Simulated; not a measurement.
The calculation used an electronic-structure code, DFT PBE, scalar-relativistic, plane waves, PAW. Each cell gets a short relaxation within its symmetry: 420 eV, a coarse mesh through Γ, smearing of 0.2 eV, at most 16 steps to 0.08 eV/Å and 0.8 GPa. No spin polarisation. Energies are free energies per atom, good to about 0.1 eV/atom between metallic cells, end volumes are rough, and groups of ends are read at 0.1 Å.

Two trial cells of Ta5Br3, not yet relaxed:

A.

```xyz
16
Lattice="3.4000 0.0000 0.0000 -1.7000 2.9445 0.0000 0.0000 0.0000 35.4000" Properties=species:S:1:pos:R:3 pbc="T T T"
Ta    0.0000    0.0000   14.3512
Ta    0.0000    1.9630    9.9509
Ta    1.7000    0.9815   12.1493
Ta    0.0000    0.0000   21.0488
Ta    1.7000    0.9815   25.4491
Ta    0.0000    1.9630   23.2507
Ta    0.0000    0.0000   32.1007
Ta    1.7000    0.9815   34.2991
Ta    0.0000    0.0000    3.2993
Ta    0.0000    1.9630    1.1009
Br    0.0000    1.9630   16.1495
Br    0.0000    0.0000    8.1491
Br    1.7000    0.9815   19.2505
Br    0.0000    0.0000   27.2509
Br   -0.0001    1.9630   30.2989
Br    1.7001    0.9815    5.1011
```

B.

```xyz
8
Lattice="-3.6396 3.6396 4.6983 3.6396 -3.6396 4.6983 3.6396 3.6396 -4.6983" Properties=species:S:1:pos:R:3 pbc="T T T"
Ta    1.8198    1.8198    2.3491
Ta    1.8198    1.8198   -2.3491
Ta   -1.8198    1.8198    2.3491
Ta    1.8198   -1.8198    2.3491
Ta    0.0000    0.0000    0.0000
Br    0.0000    3.6396    0.0000
Br    3.6396    0.0000    0.0000
Br    0.0000    0.0000    4.6983
```

Problem. Which is lower as given, and which after relaxing?

Solution. As given, A is lower by 2.19 eV/atom. Relaxed, A is lower by 1.04 eV/atom, so the order holds. A goes from P-3m1 at 22.1 Å³/atom to P-3m1 at 22.3 Å³/atom and gains 0.08 eV/atom. B goes from I4/mmm at 31.1 Å³/atom to I4/mmm at 18.8 Å³/atom and gains 1.23 eV/atom. The closest pair in A goes from Ta–Br at 2.66 Å to Ta–Br at 2.70 Å. The closest pair in B goes from Ta–Br and Ta–Ta at 3.48 Å to Ta–Br and Ta–Ta at 2.96 Å. At the end: counting Br atoms around Ta (those within 1.25 times the shortest such distance or 1.15 times the sum of covalent radii, 1.27 where that leaves under three; the shortest distance is added where it exceeds 1.18 times the sum of covalent radii; a slash parts the counts of unlike sites), A has Ta 3/3 from 4.4 Å/6+6 from 4.4 Å and B has Ta 4/6.

These runs have no spin–orbit coupling, which can matter for Ta.

Time and hardware: of two of the runs behind this (PBE cell relaxation; inputs of 8 to 16 atoms), the shorter took 78 s of wall time and the longer 8.1 min, on one thread of AMD EPYC (Zen 3). Launch command: `dft run input.yaml --threads 1 --pin off --max-ram 2560MiB --backend cpu --events-out ev --progress --plain --runs-dir out`. The hosts were shared, and the program was a development build.
